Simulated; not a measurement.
AgF in the h-MgO-type structure, relaxed with r2SCAN in a PAW code. It is hexagonal, P6_3/mmc (No. 194); conventional cell a = 4.117 Å, c = 4.859 Å, 17.83 Å³ an atom. Ag has 5 F at 2.38–2.43 Å; F has 5 Ag at 2.38–2.43 Å.

The axes x, y and z are those of this cell:
```
Ag F
1.0
     4.11719    0.00000    0.00000
    -2.05859    3.56559    0.00000
     0.00000    0.00000    4.85934
Ag F
2 2
Direct
  0.33333 0.66667 0.25000
  0.66667 0.33333 0.75000
  0.66667 0.33333 0.25000
  0.33333 0.66667 0.75000
```

Unstrained: The HSE06 gap is indirect, 1.695 eV (H to Γ), below the direct gap of 2.150 eV at Γ. Meshes: HSE06 6×6×4. Strains are changes of length per length. After each strain the atoms were relaxed again with r2SCAN within the symmetry that the strain leaves, so tilts or polar shifts that break it weren't tested; points keep the names that they have in the unstrained zone. Simulation only: spin-unpolarised, and no claim that this is the phase found in nature.

(1) Estimate what uniaxial +5.29 % along x, other directions held does to the gap.

(2) Estimate what epitaxial -2.89 % in the xy plane, free normal strain +3.52 % does to the gap.

Results:

(1) HSE06: the gap goes from 1.695 to 1.785 eV (+0.090 eV); the edges go from H → Γ to (0.354, 0.323, -1/2) → Γ.

(2) HSE06: the gap goes from 1.695 to 1.843 eV (+0.148 eV).

The runs are scalar-relativistic, without spin-orbit coupling.

Where an edge lies off the special points, it is a point of the mesh or the k point where a search put PBE's edge or least direct gap, reused for the other functionals, whose own edges may lie a little apart.

Coordinates of k points refer to the reciprocal vectors of the primitive cell of the runs.

The meshes of the hybrids are coarse, so their gaps aren't converged to the digits shown.

Wall time of the runs with 4 atoms in the input: PBE band structure, 11 s on 2 threads; r2SCAN relaxation, 26 s on 2 threads; PBE relaxation, 89 s on 2 threads; HSE06 single point (3 runs), 79 s to 2.7 min each on 2 to 4 threads. They ran on Arm Neoverse N1 (where recorded). Each time covers all that its run computed. Some hosts were shared, and the program was a development build.
